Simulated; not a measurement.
This trial cell of Hf7S was written down by chemical analogy (P-3m1, No. 164). Its size is a guess.

```
CELL_PARAMETERS angstrom
3.20000 0.00000 0.00000
-1.60000 2.77128 0.00000
0.00000 0.00000 17.50000
ATOMIC_POSITIONS crystal
Hf 0.00000 0.00000 0.50000
Hf 0.33333 0.66667 0.36400
Hf 0.66667 0.33333 0.63600
Hf 0.33333 0.66667 0.77200
Hf 0.66667 0.33333 0.90800
Hf 0.33333 0.66667 0.09200
Hf 0.66667 0.33333 0.22800
S 0.00000 0.00000 0.00000
```

The calculation used an electronic-structure code, DFT PBE, scalar-relativistic, plane waves, PAW. Cutoff 420 eV, Gaussian smearing, Γ-centred meshes. Cell and atoms relax first on a coarse mesh, the cell is then made exact in the group found at 0.06 to 0.08 Å, and last on a converged mesh; the steps can't lower the symmetry of their start. No spin polarisation.

A guess keeps its type if space group and coordination stay and the shape of the cell changes little (axis ratios within about 15 %, angles within 6°); the volume may change.

Q: Will the relaxed cell still be of the starting type?

A: It keeps its type. The symmetry stays P-3m1 (No. 164). The volume per atom grows by 11.3 %, from 19.4 to 21.6 Å³. The shortest distance goes from 2.45 Å (Hf–S) to 2.62 Å (Hf–S). The ratio c/a of the conventional cell changes by a factor of 1.05. Counting neighbours within 15 % of an atom's shortest distance, the start has Hf 3/12, S 6 and the end Hf 3/12, S 6.

The zero of energy is the elements' standard structures at the same level; no fitted shifts are applied.

Q: At what energy does it end?

A: −0.29 eV/atom.

The last run used a 12×12×2 mesh (in the run's order of axes) for its 8-atom cell and Gaussian smearing of 0.10 eV. Spin–orbit coupling, which can matter for Hf, is left out. The reference form of S is held partly by dispersion forces, which this level lacks. Symmetry constrained the relaxation, so the result can be a saddle point. Another cell of the same search, in P-6m2, lies 70 meV/atom lower, so this cell isn't the stable form at this level.

In counts of neighbours, a slash parts the counts of unlike sites.

Timing: 3 of the runs behind this (PBE cell relaxation; inputs of 8 atoms) took 34 s to 3.4 min of wall time each, on one thread of Intel Xeon 6975P-C (Granite Rapids). Launch command: `dft run input.yaml --threads 1 --pin off --max-ram 2560MiB --backend cpu --events-out ev --progress --plain --runs-dir out`. The hosts were shared, so the times are rough. The program was a development build.
